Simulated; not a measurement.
Polymorphs of Sc2GeTe5

The calculation used an electronic-structure code, DFT PBE, scalar-relativistic, plane waves, PAW. All cells share a 420 eV cutoff and Γ-centred k meshes spaced at most about 0.3 Å⁻¹ (about 0.25 or finer for metals, 2π included). No spin polarisation.

Energies over the elements count from the elements' standard structures at the same level, with no fitted energy shifts.

These are static total energies at zero pressure. Only the structures computed here compete, so a lower one can exist. For metals, differences of a few meV/atom aren't resolved. No dispersion correction is applied, so the spacing and binding between layers, chains or molecules are poorly described (P-3m1), and this can change margins and order among such cells. Spin–orbit coupling, which can matter for Te, is left out. Kohn–Sham gaps at this level usually fall short of measured ones. The missing spin–orbit coupling can work the other way here. The reference form of Te is held partly by dispersion forces, which this level lacks.

Invented guesses were relaxed alike, and ends that match in structure were merged. ΔE counts from the first row. Coordination counts Te atoms around Ge and Sc (those within 1.25 times the shortest such distance or 1.15 times the sum of covalent radii, 1.27 where that leaves under three). The ends were matched against large subsets of the Crystallography Open Database and the Materials Project, so a missing match doesn't prove that a structure is unreported.

```json
{"#": "1", "reached from": "a cell proposed by chemical analogy", "type and space group": "Cmcm (No. 63)", "atoms": "16", "Å³/atom": "34.7", "coordination": "Sc 6, Ge 6", "ΔE (meV/atom)": "0", "gap on mesh (eV)": "0.52", "in databases": "no match"}
{"#": "2", "reached from": "a cell proposed by chemical analogy", "type and space group": "P-3m1 (No. 164)", "atoms": "8", "Å³/atom": "32.3", "coordination": "Sc 6, Ge 6", "ΔE (meV/atom)": "2", "gap on mesh (eV)": "0.00", "in databases": "no match"}
{"#": "3", "reached from": "a cell proposed by chemical analogy", "type and space group": "Pbam (No. 55)", "atoms": "16", "Å³/atom": "27.2", "coordination": "Sc 8, Ge 6", "ΔE (meV/atom)": "98", "gap on mesh (eV)": "0.00", "in databases": "no match"}
```

The first two are tied within the noise. The first: Space group Cmcm (No. 63), orthorhombic, a = 5.940 Å, b = 14.279 Å, c = 13.079 Å. Sc is surrounded by 6 Te at 2.86–2.98 Å; Ge is surrounded by 2 Te at 2.77 Å and 4 Te at 2.98–3.11 Å; around Te on a site of symmetry m lie 1 Te at 2.88 Å, 2 Sc at 2.91–2.92 Å and 1 Ge at 3.11 Å; Te on a second site of symmetry m has 1 Ge at 2.77 Å and 3 Sc at 2.92–2.98 Å; around Te on a site of symmetry m2m lie 2 Sc at 2.86 Å and 2 Ge at 2.98 Å. Its energy over the elements is −0.692 eV/atom. Whether it is stable depends on the other phases of the system, which aren't compared here. An observed structure of this formula, if there is one, may be missing.

```xyz
16
Lattice="2.9701 -7.1396 0.0000 2.9701 7.1396 0.0000 0.0000 0.0000 13.0786" Properties=species:S:1:pos:R:3 pbc="T T T"
Sc    2.9701    4.7469    7.3841
Sc    2.9701    4.7469   12.2339
Sc    2.9701   -4.7469    5.6946
Sc    2.9701   -4.7469    0.8447
Ge    2.9701   -4.2038    9.8090
Ge    2.9701    4.2038    3.2697
Te    2.9701   -6.6520    7.8931
Te    2.9701   -2.5375    7.5977
Te    2.9701   -6.6520   11.7249
Te    2.9701   -2.5375   12.0203
Te    2.9701    3.2295    9.8090
Te    2.9701    6.6520    5.1856
Te    2.9701    2.5375    5.4809
Te    2.9701    6.6520    1.3537
Te    2.9701    2.5375    1.0584
Te    2.9701   -3.2295    3.2697
```

The second: Space group P-3m1 (No. 164), trigonal, a = 4.031 Å, c = 18.353 Å. Sc has 3 Te at 2.83 Å and 3 Te at 3.03 Å; around Ge lie 6 Te at 2.87 Å; Te on a site of symmetry 3m has 3 Ge at 2.87 Å; Te on a second site of symmetry 3m has 3 Sc at 2.83 Å; 1 more site not described. Counting Te atoms around Ge and Sc, the first and the second both have Sc 6, Ge 6. The first holds Te–Te pairs (shortest 2.88 Å); in the second the shortest Te–Te distance is 4.03 Å. Cells relaxed within their symmetry can be saddle points.
